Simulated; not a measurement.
Computed with DFT PBE, scalar-relativistic, plane waves, PAW, and for the lanthanide a 4f-in-core norm-conserving potential. Settings: cutoff 660 eV, Γ-centred meshes spaced at most about 0.3 Å⁻¹, and about 0.25 Å⁻¹ or finer for metals (2π included), Gaussian smearing. No spin polarisation in the final relaxations.

All energies are static (0 K, no zero-point motion). All come from trial cells, and lower structures may exist.

Task: Which of these relaxed structures of NdP3 is the lowest in energy?
A.

```
Nd P
1.0
     5.80077    0.00000    0.00000
    -2.90039    5.02362    0.00000
     0.00000    0.00000    5.26654
Nd P
2 6
Direct
  0.66667 0.33333 0.25000
  0.33333 0.66667 0.75000
  0.85559 0.14441 0.75000
  0.28883 0.14441 0.75000
  0.85559 0.71117 0.75000
  0.14441 0.85559 0.25000
  0.71117 0.85559 0.25000
  0.14441 0.28883 0.25000
```

B.

```
Nd P
1.0
     4.23760    0.00000    0.00000
     0.00000    4.23760    0.00000
     0.00000    0.00000    4.23760
Nd P
1 3
Cartesian
  0.0000 0.0000 0.0000
  2.1188 2.1188 0.0000
  2.1188 0.0000 2.1188
  0.0000 2.1188 2.1188
```

C.

```
Nd P
1.0
    -2.83581    2.83581    2.83581
     2.83581   -2.83581    2.83581
     2.83581    2.83581   -2.83581
Nd P
1 3
Cartesian
  0.0000 0.0000 0.0000
  2.8358 0.0000 0.0000
  0.0000 2.8358 0.0000
  0.0000 0.0000 2.8358
```

D.

```
Nd P
1.0
     0.00000    3.41008    3.41008
     3.41008    0.00000    3.41008
     3.41008    3.41008    0.00000
Nd P
1 3
Direct
  0.00000 0.00000 0.00000
  0.25000 0.25000 0.25000
  0.75000 0.75000 0.75000
  0.50000 0.50000 0.50000
```

Result: B. It has the Cu3Au (L1_2) type, space group Pm-3m (No. 221); the next, A, with the Ni3Sn (D0_19) type, space group P6_3/mmc (No. 194), lies 25 meV/atom higher. Counting P atoms around Nd (those within 1.25 times the shortest such distance or 1.15 times the sum of covalent radii, 1.27 where that leaves under three; a plus sign parts nearer from farther groups), the lowest has Nd 12 and the next has Nd 6+6.

Cells relaxed within their symmetry can be saddle points. Some candidate types were left out of the draw beforehand, so a known form may be missing.

The lanthanide is trivalent by construction, without f bands, f moments or other valences.

Time and hardware: 4 of the runs behind this (PBE cell relaxation; inputs of 4 to 8 atoms) took 55 s to 2.9 min of wall time each, on one thread of Arm Neoverse V1. Launch command: `dft run input.yaml --threads 1 --pin off --max-ram 2560MiB --backend cpu --events-out ev --progress --plain --runs-dir out`. The hosts were shared, and the program was a development build.
